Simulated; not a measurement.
## Could NbN2 exist in this structure?

Plane-wave DFT with scalar-relativistic PAW potentials. The crystal relaxes under PBEsol to C2/m with a = 7.265 Å, b = 2.902 Å, c = 6.081 Å, β = 118.6°, 9.38 Å³/atom. No spin polarisation. The structure is a made-up candidate, not known to be the stable one.

```cif
data_structure
_symmetry_space_group_name_H-M 'C2/m'
_symmetry_Int_Tables_number 12
_cell_length_a 7.2651
_cell_length_b 2.9022
_cell_length_c 6.0806
_cell_angle_alpha 90.000
_cell_angle_beta 118.559
_cell_angle_gamma 90.000
_cell_volume 112.61
loop_
_atom_site_label
_atom_site_type_symbol
_atom_site_symmetry_multiplicity
_atom_site_Wyckoff_symbol
_atom_site_fract_x
_atom_site_fract_y
_atom_site_fract_z
_atom_site_occupancy
Nb1 Nb 4 i 0.67806 0.50000 0.21382 1
N1 N 4 i 0.91599 0.50000 0.10536 1
N2 N 4 i 0.89858 0.00000 0.46983 1
```

**Question.** Test it against the elements, against displacements at the zone centre and against strain.

**Answer.**
- Energy over the elements: -0.666 eV/atom (PBEsol, standard states in the same functional, gases uncorrected)
- Optical modes at Γ: all 15 real, 187 to 1084 cm⁻¹ (PBEsol, no gap at this level, so no LO-TO term)
- Least eigenvalue of the elastic tensor: 142 GPa (PBEsol, smearing 0.15 eV on a cell relaxed with it; where the run has no gap this value hangs on mesh and smearing)

It passes all three tests. So it is a local minimum against everything tried and bound against the elements. Modes at other wave vectors, other structures and decomposition into other compounds weren't tested here.

Cost: 3 runs of about 61 core-minutes in all, on Intel Xeon Platinum 8488C (Sapphire Rapids) (shared hosts).